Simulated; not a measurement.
Cd3HgO4: stable or not

The structure comes from a generated guess, relaxed at this level; another structure or a mixture of phases may lie lower.

Computed with an electronic-structure code, DFT PBE, scalar-relativistic, plane waves, PAW. The final run on the 8-atom cell used 420 eV, a Γ-centred 8×8×12 mesh, 0.10 eV smearing and no spin polarisation.

```cif
data_structure
_symmetry_space_group_name_H-M 'Cmmm'
_symmetry_Int_Tables_number 65
_cell_length_a 7.1311
_cell_length_b 9.1584
_cell_length_c 3.4686
_cell_angle_alpha 90.000
_cell_angle_beta 90.000
_cell_angle_gamma 90.000
_cell_volume 226.53
loop_
_atom_site_label
_atom_site_type_symbol
_atom_site_symmetry_multiplicity
_atom_site_Wyckoff_symbol
_atom_site_fract_x
_atom_site_fract_y
_atom_site_fract_z
_atom_site_occupancy
Cd1 Cd 4 e 0.25000 0.25000 0.00000 1
Cd2 Cd 2 d 0.00000 0.00000 0.50000 1
Hg1 Hg 2 c 0.50000 0.00000 0.50000 1
O1 O 4 g 0.78488 0.00000 0.00000 1
O2 O 4 j 0.50000 0.76488 0.50000 1
```

The zero of energy is the elements' standard structures at the same level (O₂ as a molecule); no fitted shifts are applied. The references include crystalline Hg.

Task: These tests were run: energy against the elements; phonons on a 1×1×2 q mesh. What do they show?

Result:

```tsv
test	result
energy against the elements	−0.79 eV/atom
phonons on a 1×1×2 q mesh	no imaginary mode on the mesh, but the interpolation dips to 140i cm⁻¹ between its points
```

It fails none of these tests outright. Other phases of the system weren't compared here, so this isn't yet thermodynamic stability. Undecided within the accuracy: phonons on a 1×1×2 q mesh.

These runs have no spin–orbit coupling, which can matter for Hg. The run for the phonons used an 8×8×12 k mesh and Fermi–Dirac smearing of 0.15 eV.

Wall times, where recorded: PBE single point (8 atoms), 1.5 s; PBE cell relaxation (8 atoms), 17 s; PBE phonon run, 12 min. They ran on 4 threads of Intel Xeon Platinum 8488C (Sapphire Rapids). Launch command: `dft run input.yaml --threads 4 --pin off --max-ram 8192MiB --backend cpu --events-out ev --progress --plain --runs-dir out`. Each time covers all that its run computed. The hosts were shared, so the times are rough. The program was a development build.
